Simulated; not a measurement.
Structure: a free-standing Janus 1T monolayer of GeClI, at its r2SCAN minimum. In-plane lattice: a = 4.106 Å, b = 4.106 Å, γ = 120.0°; thickness between the outer nuclei 3.16 Å. Ge is surrounded by 3 Cl at 2.72 Å and 3 I at 2.99 Å; Cl is surrounded by 3 Ge at 2.72 Å; I is surrounded by 3 Ge at 2.99 Å.

```cif
data_structure
_symmetry_space_group_name_H-M 'P 1'
_symmetry_Int_Tables_number 1
_cell_length_a 4.1060
_cell_length_b 4.1060
_cell_length_c 29.5393
_cell_angle_alpha 90.000
_cell_angle_beta 90.000
_cell_angle_gamma 120.000
_cell_volume 431.30
loop_
_atom_site_label
_atom_site_type_symbol
_atom_site_fract_x
_atom_site_fract_y
_atom_site_fract_z
_atom_site_occupancy
Ge1 Ge 0.00000 0.00000 0.31020 1
Cl1 Cl 0.33333 0.66667 0.35539 1
I1 I 0.66667 0.33333 0.24844 1
```
Periodic in the plane only; c spans the vacuum.

The questions ask for values computed with a plane-wave code on this geometry. The cell comes from a prototype generator: it can be a known phase or a hypothetical one. No magnetic order is allowed.

(1) Is there a gap with LDA, and of what kind?

(2) How does the gap change from LDA to PBE (12×12×1)?

(3) Estimate the gap with r2SCANh on 6×6×1.

(4) What does HSE06 give for the gap (6×6×1 mesh)?

(5) What does PBE0 give for the gap (6×6×1 mesh)?

(6) Roughly how does the cost of the HSE06 run (6×6×1) compare with r2SCAN's (12×12×1)?

(7) What do these levels agree on?

Results:

(1) With LDA the valence top lies at K–Γ (0.56 of the way from K) and the conduction bottom at Γ, 2.44 eV higher; the smallest vertical gap, at Γ, is 2.77 eV.

(2) The PBE gap is indirect, 2.56 eV (K–Γ (0.60 of the way from K) to Γ), below the direct gap of 2.93 eV at Γ. The gap differs by +0.12 eV from LDA's.

(3) r2SCANh gives an indirect gap of 3.41 eV, from K–Γ (0.56 of the way from K) to Γ; the least direct gap is 3.79 eV at Γ–M (0.33 of the way from Γ). The gap differs by +0.97 eV from LDA's.

(4) HSE06 gives an indirect gap of 3.34 eV, from K–Γ (0.56 of the way from K) to Γ; the least direct gap is 3.76 eV at Γ–M (0.33 of the way from Γ). The gap differs by +0.90 eV from LDA's.

(5) With PBE0 the valence top lies at K–Γ (0.56 of the way from K) and the conduction bottom at Γ, 4.03 eV higher; the smallest vertical gap, at Γ–M (0.33 of the way from Γ), is 4.45 eV. The gap differs by +1.59 eV from LDA's.

(6) About 14 times as much (14 core-minutes against 60 core-seconds, on 4 threads of Arm Neoverse V2 (shared host)).

(7) r2SCAN covers 40 % of the step from PBE to HSE06, while HSE06 needs about 14 times r2SCAN's rough cost (on a coarser mesh). All these functionals give a gap of the same kind, indirect.

Where an edge lies off the special points, it is a point of the mesh or the k point where a search put PBE's edge or least direct gap, reused for the other functionals, whose own edges may lie a little apart; PBE's own value is read along its path and can be a few hundredths of an eV high.

The meshes of the hybrids are coarse, so their gaps aren't converged to the digits shown.

For some runs the program warns that the potential is rough where the density is thin, which bears on empty states near the vacuum.

Run but not listed, since they were read on a mesh alone, on too coarse a mesh, or into states of the vacuum: LC-ωPBE.
